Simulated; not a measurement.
## C started on a K site in cubic perovskite KTaO3, 40 atoms, charge +3

All numbers come from an electronic-structure code (PAW, plane waves, no spin–orbit coupling) at the single k point (¼, ¼, ¼) without its symmetry partners. The atoms were relaxed with PBEsol in a fixed cell; other functionals are single points on those atoms unless said otherwise. The valence top and gap of the host come from its small cell on a dense mesh, with the band extrema sought between the mesh points, lined up by the mean potential, PBEsol gap 2.13 eV, HSE06 gap 3.59 eV. The charge correction uses an assumed dielectric constant of 200.

Cell: a = 7.971 Å, b = 7.971 Å, c = 7.971 Å, α = 90.00°, β = 90.00°, γ = 90.00°.

Nearest atoms after relaxation, from the placed atom (for vacancies from the middle of the vacant sites): O at 1.28 Å, O at 1.28 Å, O at 1.31 Å, K at 2.66 Å, Ta at 2.68 Å, Ta at 2.69 Å, O at 2.91 Å, O at 3.06 Å.

Chemical potentials μ are those of reference phases of the elements at zero temperature by the same functional (the usual solids, diamond for C, grey Sn, and the molecules H2, N2, O2, F2, Cl2, Br2 and S8).

```csv
functional,E(defect) − E(host) − Σ nμ + q·E_VBM (eV),monopole (eV),alignment (eV),formation energy at E_F = VBM (eV),moment (μB),"wall time, shared host"
PBEsol,1.95,0.12,-0.86,1.21,0 (no spin),91 s on 7 threads of Neoverse-V2 (relaxation)
HSE06,-0.94,0.12,-0.86,-1.68,0 (no spin),75 s on 7 threads of Neoverse-V2
```

(1) How does the monopole term follow by hand for this cubic cell?

HSE06 one-electron levels near the gap (the ten most localised at most), from the host's valence top, not corrected for the charge's images:

| level (eV) | spin | filling | atoms sharing it | element of the atom with most weight |
| --- | --- | --- | --- | --- |
| -0.02 | both | 2.00 | 8.7 | O |
| 0.17 | both | 2.00 | 8.7 | O |

All elements are taken at their own reference at once; growth conditions shift these energies, within the limits that competing phases set.

The ideal cubic host may itself distort, and that gain is in these energies.

One k point and a cell of this size can leave errors of several tenths of an eV in such numbers.

Answers

(1) q²·α·e²/(4πε₀)/(2εL) with the Madelung constant α = 2.837 and e²/4πε₀ = 14.40 eV·Å: 9 × 2.837 × 14.40 / (2 × 200 × 7.971) = 0.12 eV.
